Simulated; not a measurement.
# Squeezing Ti2O

```
Ti O
1.0
     2.92640    0.00000    0.00000
    -1.46320    2.53434    0.00000
     0.00000    0.00000    4.69048
Ti O
2 1
Direct
  0.66667 0.33333 0.26386
  0.33333 0.66667 0.73614
  0.00000 0.00000 0.00000
```

The base volume is that of a database entry, with shape and atoms relaxed on PAW files at held volume, so it needn't be at zero pressure; the structure needn't be the stable phase, at rest or compressed.

Its volume is scaled, and at each volume shape and atoms are relaxed on PAW files; all methods then take that cell.

Level of theory: DFT with PBEsol, scalar-relativistic, in the program; a Γ-centred 14×14×8 k mesh, Fermi–Dirac smearing of 0.05 eV, no spin polarisation. LAPW: all electrons, basis error target 1 meV/atom; PAW: frozen-core files, cutoff 420 eV; crystal datasets: all electrons, by PAW datasets that the program makes for each cell.

Energies are extrapolated to zero smearing and count from the unscaled cell; pressure is positive in compression; gaps take the mesh and a band path. No temperature or zero-point motion is included.

The PAW files were made under PBE. The structure type is held throughout; the real material can change phase at far lower pressure.

| V/V0 | V (Å³/atom) | P LAPW (GPa) | ΔE LAPW (eV/atom) | P PAW − LAPW (GPa) | ΔE PAW − LAPW (meV/atom) | space group | shortest distance (Å) |
| --- | --- | --- | --- | --- | --- | --- | --- |
| 1.00 | 11.60 | 5.24 | 0.000 | -0.01 | 0.0 | P-3m1 | 2.094 |
| 0.75 | 8.70 | 116.2 | 0.893 | -0.03 | -0.4 | P-3m1 | 1.933 |
| 0.50 | 5.80 | 463.2 | ? | -1.50 | -8.2 | P-3m1 | 1.746 |
| 0.45 | 5.22 | 657.8 | 7.555 | -3.23 | -17.0 | P-3m1 | 1.693 |

Problem. Give the missing entry: row "0.50", column "ΔE LAPW (eV/atom)".

Solution. 5.554.

Problem. From the table, what is the rise of the enthalpy H = E + pV up to the last row, and how stiff is the crystal between the last two rows?

Solution. ΔH = 7.555 eV + (657.8 GPa × 5.22 Å³ − 5.24 GPa × 11.60 Å³) × 0.006242 eV/(GPa·Å³) = 28.60 eV/atom, of which pV makes 74 %. The mean bulk modulus there is −ΔP/Δln V = 1850 GPa.

Problem. At the smallest volume, how far do crystal datasets lie from LAPW in pressure and in the largest force component?

Solution. crystal datasets: 0.00 GPa, 0.000 eV/Å, on a LAPW pressure of 657.8 GPa.

Problem. How do the Löwdin populations by LAPW change from the unscaled cell to the last row?

Solution. Ti 3s 1.96 → 1.80, Ti 4s 0.66 → 0.34, Ti 3p 5.99 → 5.87, Ti 3d 2.93 → 3.89, O 2s 1.73 → 1.48, O 2p 4.95 → 4.61 electrons an atom. These are projections on the shells that the free atoms fill; 0.23 e a cell lies outside them at the start and 0.14 e at the end.

Run times: 9 timed runs behind this (inputs of 3 atoms) took 2.1 to 30 s of wall time each (median 14 s), on one thread of AMD EPYC 9R45 (Zen 5). Launch command: `dft run input.yaml --threads 1 --pin off --max-ram 3072MiB --backend cpu --events-out ev --progress --plain --runs-dir out`. The hosts were shared with other jobs. The program was a development build.
